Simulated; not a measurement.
input.yaml

```yaml
crystal:
  lattice:
    - [-2.8403665635, 3.2365429476, 1.2883210813]
    - [3.2365429476, -2.8403665635, 1.2883210813]
    - [1.8408733743, 1.8408733743, -0.5627233082]
  atoms:
    - { symbol: Pd, position: [0.007850003, 0.992149997, 0.0] }
    - { symbol: Pd, position: [0.742149997, 0.257850003, 0.5] }
hamiltonian:
  xc: blyp
  pseudopotentials:
    kind: paw
    paw:
      Pd: "pseudopotentials/Pd.paw"
basis:
  ecutwfc: 420
  fft_grid_basis: typed
kpoints:
  mp_grid: { grid: [13, 13, 13], shift: [0, 0, 0] }
magnetization:
  spin_polarized: false
scf:
  occupations: { method: fermi_dirac, width: 0.1 }
  lower_state_search: "off"
output:
  stress: true
  write_density: true
  write_potential: true
  elf: true
  volumetric_format: npy
```

Output

```
Engine: dft, x86_64-unknown-linux-gnu
Pseudopotentials: kind: paw
Pseudopotential: Pd, paw, valence charge 18, recommended cutoff 420 eV (normal) 
Functional definition: BLYP
  parameter beta = 0.0042
  parameter a = 0.04918
  parameter b = 0.132
  parameter c = 0.2533
  parameter d = 0.349
  exchange = b88_x(beta = beta)
  correlation = lyp_c(a = a, b = b, c = c, d = d)
Crystal: 2 atoms, lattice volume = 30.179 Å³
Basis set: ecut = 420 eV, 599 PW (Γ), exchange–correlation on 64×64×36 points (8 copies of the dense FFT grid, shifted against one another)
Bands: 22, of which v1, the nominal top of the filled ones, is band 18 counted from 1 (17 counted from 0)
Symmetry: 4 space group operations
Space group: C2/c (ITA 15), of the structure as read, at distance tolerance 3.1e-5 Å
k-points: 595 of 2197
Non-local potential: Pd, projectors of the file, l = 0: 2, l = 1: 2, l = 2: 2, l = 3: 1
PAW form: soft (Blöchl's): semilocal exchange-correlation on the pseudo side does not see the compensation charge
PAW frozen core: Pd, regenerated for the run's functional, and the local potential with it (the file was generated under x = pbe(κ = 0.804, μ = 0.2195149727645171), c = pbe(β = 0.06672455060314922))
PAW one-centre angular grid: Pd, 590 points (default); XC on 64 Gauss nodes
Initial density: superposition of atomic densities (neutral atoms: chi_scale 0, normalization atom), corrected by the library's trained network
Initial wavefunctions: pseudopotential atomic-orbital guess
Functional: x = b88, c = lyp
SCF iter   1: F=—  HF=-13974.824174 eV  |F-HF|=—  |Δ(HF+E_count)|=         —  Δρ=1.75e-2  dr2=8.29e-2  ethr=1.77e-3  ⟨swp⟩=5.0  Hψ=59515  notcnv=0
SCF iter   2: F=—  HF=-13974.807962 eV  |F-HF|=—  |Δ(HF+E_count)|=   1.62e-2  Δρ=7.72e-3  dr2=1.77e-2  ethr=2.30e-4  ⟨swp⟩=1.0  Hψ=17857  notcnv=0
SCF iter   3: F=—  HF=-13974.804627 eV  |F-HF|=—  |Δ(HF+E_count)|=   3.33e-3  Δρ=2.02e-3  dr2=1.22e-3  ethr=4.91e-5  ⟨swp⟩=2.5  Hψ=18627  notcnv=0
SCF iter   4: F=—  HF=-13974.804671 eV  |F-HF|=—  |Δ(HF+E_count)|=   4.37e-5  Δρ=4.80e-4  dr2=5.44e-5  ethr=3.39e-6  ⟨swp⟩=2.4  Hψ=18292  notcnv=0
SCF iter   5: F=—  HF=-13974.804695 eV  |F-HF|=—  |Δ(HF+E_count)|=   2.39e-5  Δρ=1.30e-4  dr2=5.21e-6  ethr=1.51e-7  ⟨swp⟩=2.3  Hψ=17424  notcnv=0
SCF iter   6: F=—  HF=-13974.804697 eV  |F-HF|=—  |Δ(HF+E_count)|=   2.19e-6  Δρ=3.31e-5  dr2=3.59e-7  ethr=1.45e-8  ⟨swp⟩=2.1  Hψ=17316  notcnv=0
SCF iter   7: F=-13974.804697 eV  HF=-13974.804697 eV  |F-HF|=4.57e-10  |Δ(HF+E_count)|=   1.30e-7  Δρ=6.55e-6  dr2=1.50e-8  ethr=2.78e-10  ⟨swp⟩=9.0  Hψ=86780  notcnv=0
SCF 1 converged in 7 iterations: F = -13974.804697 eV  dr2 = 1.50e-8
SCF converged after 7 iterations
Free energy (F): -13974.804697 eV
Harris-Foulkes:  -13974.804697 eV  (|F-HF|=4.57e-10)
Internal energy: -13974.707329 eV  (E = F + TS)
E sigma→0 (E₀):  -13974.756013 eV
Entropy (-TS):   -0.097368 eV (-48.684 meV/atom)
Fermi energy:    19.808663 eV
--- Per-component energies (eV) ---
  E_band       = -274.711303
  E_kinetic    = 1032.174043
  E_local      = -3651.220831  (includes V_loc(G=0)·N_el)
  E_nonlocal   = 431.950879
  E_hartree    = 1492.478878
  E_xc         = -332.924357
  E_vxc        = -417.087096  (∫ρ·V_xc dr)
  E_paw        = -7536.614423  (= ΣΔE_a)
  E_vpaw       = -655.489490  (= ΣTr[D̂ρ^β])
  E_aug_tail   = 0.000356  (compensation charges beyond the density's cutoff)
  E_ewald      = -5410.725530
  E_core_change = 0.173656  (= ΣΔE_core)
  E_smearing   = -0.097368  (= −TS)
  E_closure    = 0.000000  (closes the sum)
  Σ components = -13974.804697   (vs F -13974.804697, Δ=0.00e0)
--- Stress (GPa, compression-positive) ---
       22.909252      -0.088057      -0.282837
       -0.088057      22.909252      -0.282837
       -0.282837      -0.282837      21.068645
  P = ⅓ Tr σ = 22.2957 GPa (222.957 kbar)
--- Band table (eV; the first three rows and the last of 595) ---
  k-point 0: bands = ["-64.3532", "-64.2848", "-30.2842", "-29.9621", "-29.8840", "-29.8423", "-29.8306", "-29.8282", "12.8998", "14.4060", "15.1187", "15.6805", "16.9629", "17.4336", "18.2410", "18.7890", "19.2657", "19.5271", "20.1510", "21.8542", "27.9660", "34.4313"]
  k-point 1: bands = ["-64.3506", "-64.2842", "-30.2760", "-29.9781", "-29.8819", "-29.8506", "-29.8415", "-29.8331", "13.0563", "14.5555", "15.1411", "15.7260", "16.9026", "17.5092", "18.2132", "18.6772", "19.3116", "19.4923", "19.5505", "22.5972", "27.9578", "33.5469"]
  k-point 2: bands = ["-64.3432", "-64.2826", "-30.2520", "-30.0222", "-29.9063", "-29.8761", "-29.8479", "-29.8392", "13.5002", "14.9684", "15.2049", "15.8393", "16.7518", "17.7379", "18.1196", "18.4212", "18.6741", "19.3888", "19.4201", "23.9267", "27.9494", "31.6529"]
  k-point 594: bands = ["-64.2915", "-64.2903", "-30.2997", "-30.2963", "-29.9330", "-29.9270", "-29.8439", "-29.8323", "14.5722", "14.6055", "15.8539", "16.0744", "17.9293", "17.9599", "18.7497", "19.0103", "19.6365", "19.9435", "20.7994", "21.3634", "26.9795", "27.2610"]
```

Time and hardware: the BLYP equation of state behind this (2 atoms in its input) took 9.2 s of wall time on 2 threads (processor not recorded). The program was a development build.
